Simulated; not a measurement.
**Two states of MnCl3**

```xyz
8
Lattice="3.0585 4.2036 0.0000 3.0585 -4.2036 0.0000 0.0000 0.0000 -7.6235" Properties=species:S:1:pos:R:3 pbc="T T T"
Cl    3.0585   -3.2141   -0.2440
Cl    3.0585    3.2141   -4.0557
Cl    3.0585    0.5397   -5.9707
Cl    3.0585   -0.5397   -2.1590
Cl    3.0585   -2.1758   -5.2968
Cl    3.0585    2.1758   -1.4851
Mn    3.0585   -1.3326   -7.0746
Mn    3.0585    1.3326   -3.2629
```

Single point with LDA. Cutoff 420 eV, PAW datasets, 5×5×3 Γ-centred k mesh, fermi-dirac filling (width 0.1 eV).

State A: Mn7 up, Mn8 up (collinear spin). State B: Mn7 down, Mn8 up (collinear spin).

Question: Which state is lower, and how do they differ?

Answer: State B is lower by 4.3 meV an atom at zero smearing.

```tsv
state	free energy (meV/atom)	largest moment in a small sphere (μB)	net moment (μB/cell)	gap on mesh (eV)	pressure (GPa)	largest force (eV/Å)
A	4.3	3.01	8.00	1.28	5.1	3.53
B	0.0	2.99	0.00	1.37	4.9	3.52
```

Origin: a known structure type with other elements, at an estimated volume, so it need not be a known compound. Caveats: atoms or cell far from equilibrium; an odd or shifted mesh can miss the band edges, so this level's true gap may be smaller.

Run times: of two timed runs behind this (inputs of 8 atoms), the shorter took 96 s of wall time and the longer 3.7 min, on one thread (processor not recorded). Launch command: `dft run input.yaml --threads 1 --pin off --max-ram 2560MiB --backend cpu --events-out ev --progress --plain --runs-dir out`. The program was a development build.
